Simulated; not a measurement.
Theory: DFT PBE, scalar-relativistic, plane waves, PAW. Several structures of Sn3TeS2 were relaxed, and the powder pattern of one of them was computed from 10° to 70° in 2θ (λ = 1.5406 Å; lines under 1 % are left out).

Cu Kα1 powder pattern (kinematic, no thermal factors).
2θ (°) (relative intensity): 18.45 (17), 22.90 (22), 27.83 (46), 28.04 (18), 29.77 (1), 31.22 (100), 35.08 (1), 35.25 (34), 42.60 (33), 43.24 (3), 46.79 (6), 47.25 (4), 48.51 (40), 48.91 (6), 51.65 (32), 51.78 (7), 52.21 (4), 56.85 (2), 57.49 (4), 61.83 (11), 62.32 (2), 65.12 (2), 65.49 (6), 66.84 (1), 69.12 (13), 69.22 (1), 69.58 (4)

Question: Which structure gives it?
A.

```cif
data_structure
_symmetry_space_group_name_H-M 'Immm'
_symmetry_Int_Tables_number 71
_cell_length_a 4.2543
_cell_length_b 6.1065
_cell_length_c 12.7749
_cell_angle_alpha 90.000
_cell_angle_beta 90.000
_cell_angle_gamma 90.000
_cell_volume 331.88
loop_
_atom_site_label
_atom_site_type_symbol
_atom_site_symmetry_multiplicity
_atom_site_Wyckoff_symbol
_atom_site_fract_x
_atom_site_fract_y
_atom_site_fract_z
_atom_site_occupancy
Sn1 Sn 2 d 0.00000 0.50000 0.00000 1
Sn2 Sn 4 j 0.50000 0.00000 0.81671 1
Te1 Te 2 a 0.00000 0.00000 0.00000 1
S1 S 4 i 0.50000 0.50000 0.83789 1
```

B.

```cif
data_structure
_symmetry_space_group_name_H-M 'P-4m2'
_symmetry_Int_Tables_number 115
_cell_length_a 4.2407
_cell_length_b 4.2407
_cell_length_c 9.6105
_cell_angle_alpha 90.000
_cell_angle_beta 90.000
_cell_angle_gamma 90.000
_cell_volume 172.83
loop_
_atom_site_label
_atom_site_type_symbol
_atom_site_symmetry_multiplicity
_atom_site_Wyckoff_symbol
_atom_site_fract_x
_atom_site_fract_y
_atom_site_fract_z
_atom_site_occupancy
Sn1 Sn 2 g 0.50000 0.00000 0.64430 1
Sn2 Sn 1 b 0.50000 0.50000 0.00000 1
Te1 Te 1 a 0.00000 0.00000 0.00000 1
S1 S 2 g 0.50000 0.00000 0.37445 1
```

C.

```cif
data_structure
_symmetry_space_group_name_H-M 'P-3m1'
_symmetry_Int_Tables_number 164
_cell_length_a 4.2700
_cell_length_b 4.2700
_cell_length_c 10.4177
_cell_angle_alpha 90.000
_cell_angle_beta 90.000
_cell_angle_gamma 120.000
_cell_volume 164.50
loop_
_atom_site_label
_atom_site_type_symbol
_atom_site_symmetry_multiplicity
_atom_site_Wyckoff_symbol
_atom_site_fract_x
_atom_site_fract_y
_atom_site_fract_z
_atom_site_occupancy
Sn1 Sn 1 b 0.00000 0.00000 0.50000 1
Sn2 Sn 2 d 0.33333 0.66667 0.80989 1
Te1 Te 1 a 0.00000 0.00000 0.00000 1
S1 S 2 d 0.33333 0.66667 0.34421 1
```

D.

```cif
data_structure
_symmetry_space_group_name_H-M 'Cmcm'
_symmetry_Int_Tables_number 63
_cell_length_a 4.3032
_cell_length_b 36.2228
_cell_length_c 4.3338
_cell_angle_alpha 90.000
_cell_angle_beta 90.000
_cell_angle_gamma 90.000
_cell_volume 675.52
loop_
_atom_site_label
_atom_site_type_symbol
_atom_site_symmetry_multiplicity
_atom_site_Wyckoff_symbol
_atom_site_fract_x
_atom_site_fract_y
_atom_site_fract_z
_atom_site_occupancy
Sn1 Sn 4 c 0.50000 0.94802 0.75000 1
Sn2 Sn 4 c 0.00000 0.87131 0.25000 1
Sn3 Sn 4 c 0.00000 0.78775 0.75000 1
Te1 Te 4 c 0.00000 0.95243 0.25000 1
S1 S 4 c 0.50000 0.87640 0.75000 1
S2 S 4 c 0.50000 0.78308 0.25000 1
```

Answer: B. Its strongest line, at 2θ = 31.22°, has d = λ/(2 sin θ) = 2.863 Å and is the (1 1 1) reflection of the conventional P-4m2 cell with a = 4.241 Å, c = 9.611 Å. The others have their strongest lines at 29.7° (A); 29.6° (C); 30.2° (D).

The cells needn't be stable.
